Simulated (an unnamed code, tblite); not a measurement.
# HC₂F with GFN2-xTB from a Python script

These are simulated results from tblite 0.8.0, not measurements. The cell was built from a prototype and was relaxed with r2SCAN in plane waves (unnamed code). It may be hypothetical. It is a single sheet, repeated along a and b, with vacuum along c. All runs are without spin polarisation.

The sheet's in-plane cell has a = 2.556 Å, b = 2.556 Å (γ = 120.0°), and its outermost atoms lie 2.94 Å apart along the normal. C has 1 H at 1.10 Å and 3 C at 1.55 Å; C has 1 F at 1.36 Å and 3 C at 1.55 Å; H has 1 C at 1.10 Å; F has 1 C at 1.36 Å.

tblite solves periodic systems at the zone centre alone, so the script builds a cluster of 4×4×1 conventional cells (64 atoms), which folds in a coarse mesh of k points.

run.py reads:

```python
import json
from ase import Atoms
from ase.build import make_supercell
from ase.units import Bohr, GPa, Hartree
from tblite.interface import Calculator

atoms = Atoms(['C', 'C', 'H', 'F'],
              cell=[[2.55564021, 0.0, 0.0], [-1.2778201, 2.21324934, 0.0], [0.0, 0.0, 29.29293334]],
              scaled_positions=[[0.333333333, 0.666666667, 0.350372405], [0.666666667, 0.333333333, 0.334151205], [0.333333333, 0.666666667, 0.387865542], [0.666666667, 0.333333333, 0.287570247]],
              pbc=True)
cluster = make_supercell(atoms, [[4, 0, 0], [0, 4, 0], [0, 0, 1]])
calc = Calculator('GFN2-xTB', cluster.numbers, cluster.positions / Bohr, lattice=cluster.cell[:] / Bohr, periodic=cluster.pbc)
calc.set('temperature', 0.02 / Hartree)
calc.set('max-iter', 150)
res = calc.singlepoint()
levels = res.get('orbital-energies') * Hartree
nv = round(res.get('orbital-occupations').sum() / 2)
cells = len(cluster) // len(atoms)
out = {'energy_per_cell': res.get('energy') * Hartree / cells, 'homo': levels[nv - 1], 'lumo': levels[nv],
       'stress': (-res.get('virial') * Hartree / cluster.get_volume() / GPa).tolist(), 'charges': res.get('charges')[:len(atoms)].tolist(), 'electrons': 2 * nv / cells}
json.dump(out, open('results.json', 'w'))
for key, value in out.items():
    print(key, value)
```

Command: `python run.py`.

What it printed:

```
------------------------------------------------------------
  cycle        total energy    energy error   density error
------------------------------------------------------------
      1     -151.3614852033  -1.5232084E+02   1.6977750E-01
      2     -152.5003747368  -1.1388895E+00   4.9762360E-02
      3     -152.5061931160  -5.8183792E-03   2.8510619E-02
      4     -152.5062794419  -8.6325907E-05   7.5450594E-03
      5     -152.5080635732  -1.7841312E-03   2.1662378E-03
      6     -152.5080988262  -3.5253072E-05   7.4852192E-04
      7     -152.5081016818  -2.8555416E-06   7.7906858E-05
      8     -152.5081021795  -4.9777452E-07   3.9738453E-05
      9     -152.5081021918  -1.2227105E-08   8.1716713E-06
------------------------------------------------------------

energy_per_cell -259.37230253649693
homo -12.062048404126788
lumo -5.065900674212374
stress [[-0.4145341322757429, -8.592141511473584e-08, 2.605070609986126e-08], [-8.592141533908679e-08, -0.41453395191167536, -3.766690874245724e-08], [2.605070593872907e-08, -3.7666908752876056e-08, -0.26227683488208275]]
charges [-0.03752740316051084, 0.1814367851900891, 0.00745814433764902, -0.15136752390204267]
electrons 16.0
```

The cycle table is in hartree for the whole cluster, and the lines after it are in eV (the energy for one cell). The printed stress is in GPa and positive in compression, and the pressure is its mean diagonal, here averaged over the vacuum too.

GFN2-xTB gives a gap of 7.00 eV. On the same cell, plane-wave PBE (unnamed code, 12×12×1 k points and the special points) gives a gap of 2.57 eV and r2SCAN a gap of 3.18 eV; on shared hosts these took about 9 and 17 core-seconds on the 4-atom cell. Semilocal gaps usually lie below measured ones. xTB was fitted to molecules, so gaps, charges and pressures of solids can be far off, and the gap also depends on the size of the cluster.

xTB was fitted mostly to molecules, and a small cluster samples few k points, so gaps, pressures and kinks along a curve can be far from a solid's.
